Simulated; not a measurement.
Calculated with an electronic-structure code: Ca2CdAs2, settings compared

input.yaml:

```yaml
crystal:
  lattice:
    - [4.257547, 0.0, 0.0]
    - [2.128773, -8.157616, 0.0]
    - [0.0, 0.0, -7.149452]
  atoms:
    - { symbol: Ca, position: [0.2991, 0.4018, 0.42792] }
    - { symbol: Ca, position: [0.7009, 0.5982, 0.92792] }
    - { symbol: Ca, position: [0.46511, 0.06978, 0.76894] }
    - { symbol: Ca, position: [0.53489, 0.93022, 0.26894] }
    - { symbol: Cd, position: [0.09901, 0.80198, 0.60833] }
    - { symbol: Cd, position: [0.90099, 0.19802, 0.10833] }
    - { symbol: As, position: [0.06242, 0.87516, 0.97878] }
    - { symbol: As, position: [0.93758, 0.12484, 0.47878] }
    - { symbol: As, position: [0.32034, 0.35932, 0.0047] }
    - { symbol: As, position: [0.67966, 0.64068, 0.5047] }
  symmetry: { tolerance: 0.0003 }
kpoints:
  mp_grid: { grid: [5, 5, 3], shift: [0, 0, 0] }
magnetization:
  spin_polarized: false
scf:
  occupations: { method: fermi_dirac }
hamiltonian:
  pseudopotentials: { kind: paw }
  xc: pbe
basis:
  ecutwfc: 420
output:
  forces: true
  stress: true
  eigenvalues: true
```

Launch command:

```bash
dft run input.yaml --threads 1 --pin off --max-ram 2560MiB --backend cpu --events-out ev --progress --plain --runs-dir out
```

Origin of the cell: a known structure type with other elements, at an estimated volume, so it need not be a known compound.

The smearing width isn't typed, so it takes its default of 0.1 eV.

Output of this run (shortened):

```
SCF iter   1: F=—  HF=-43210.180836 eV  Δρ=1.24e-3  dr2=5.04e-3
SCF iter   2: F=—  HF=-43210.182796 eV  Δρ=8.57e-4  dr2=3.06e-3
SCF iter   3: F=—  HF=-43210.182930 eV  Δρ=4.37e-4  dr2=7.68e-4
SCF iter   4: F=—  HF=-43210.182749 eV  Δρ=1.88e-4  dr2=1.43e-4
SCF iter   5: F=—  HF=-43210.182726 eV  Δρ=6.73e-5  dr2=1.46e-5
SCF iter   6: F=—  HF=-43210.182776 eV  Δρ=1.33e-5  dr2=6.21e-7
SCF iter   7: F=-43210.182777 eV  HF=-43210.182777 eV  Δρ=4.72e-6  dr2=9.17e-8
SCF 1 converged in 7 iterations: F = -43210.182777 eV  dr2 = 9.17e-8
SCF converged after 7 iterations
Free energy (F): -43210.182777 eV
Harris-Foulkes:  -43210.182777 eV  (|F-HF|=7.79e-9)
Internal energy: -43210.182013 eV  (E = F + TS)
E sigma→0 (E₀):  -43210.182395 eV
Entropy (-TS):   -0.000763 eV (-0.076 meV/atom)
Fermi energy:    9.669833 eV
--- Per-component energies (eV) ---
  E_band       = -2420.644049
  E_kinetic    = 2542.432491
  E_local      = -18649.413903  (includes V_loc(G=0)·N_el)
  E_nonlocal   = -2363.683678
  E_hartree    = 8955.502718
  E_xc         = -1226.164521
  E_vxc        = -1454.487508  (∫ρ·V_xc dr)
  E_paw        = -18938.450189  (= ΣΔE_a)
  E_vpaw       = -406.499063  (= ΣTr[D̂ρ^β])
  E_aug_tail   = 0.000033  (compensation charges beyond the density's cutoff)
  E_ewald      = -13530.404964
  E_smearing   = -0.000763  (= −TS)
  Σ components = -43210.182777   (vs F -43210.182777, Δ=0.00e0)
--- Forces (eV/Å), atoms counted from 1 ---
  atom   1  Ca     0.000000     0.065305     0.026710
  atom   2  Ca    -0.000000    -0.065305     0.026710
  atom   3  Ca     0.000000     0.087900     0.010413
[… 2 lines left out …]
  atom   6  Cd     0.000000     0.146529    -0.041769
  atom   7  As     0.000000     0.225489    -0.176143
  atom   8  As    -0.000000    -0.225489    -0.176143
  atom   9  As    -0.000000    -0.413320     0.180752
  atom  10  As     0.000000     0.413320     0.180752
  max |Σ_I F_I| component: 7.28e-5 eV/Å
--- Stress (GPa, compression-positive) ---
        3.200759      -0.000000       0.000000
       -0.000000       2.440837       0.000000
        0.000000       0.000000       2.195856
  P = ⅓ Tr σ = 2.6125 GPa (26.125 kbar)
```

The same input was run again with these changes:

1. `scf.occupations.method` fermi_dirac → methfessel_paxton; `scf.occupations.width` default → 0.001; `basis.ecutwfc` 420 → "14.7 Ry"
2. `crystal.symmetry` { tolerance: 0.0003 } → { detect: false }; `kpoints.mp_grid.grid` [5, 5, 3] → [4, 4, 2]
3. `scf.lower_state_search` default → light; `scf.eigensolver.kind` default → davidson
4. `scf.occupations` { method: fermi_dirac } → { method: fixed }; `scf.max_iter` default → 100

| run | end | SCF iterations | P (GPa) | max force component (eV/Å) | moment (μB) | ΔE(σ→0) (meV/atom) |
| --- | --- | --- | --- | --- | --- | --- |
| base | converged | 7 | 2.61 | 0.413 | – | 0 |
| 1 | converged | 9 | 2.74 | 0.495 | – | 4964.09 |
| 2 | converged | 8 | 2.62 | 0.443 | – | 4.72 |
| 3 | converged | 7 | 2.61 | 0.413 | – | 0.00 |
| 4 | converged | 7 | 2.61 | 0.413 | – | -0.03 |

Energies are compared only where functional, datasets, charge and starting cell are the same.

Not properties of the system: run 1 (too coarse or loose: `basis.ecutwfc` = "14.7 Ry"), run 2 (too coarse or loose: `kpoints.mp_grid.grid` = [4, 4, 2]).

Run 1: the cutoff lies below the datasets' advice.

The base run ran for 28 s of wall time on 1 CPU thread(s) of a shared host, from the program's own first density.
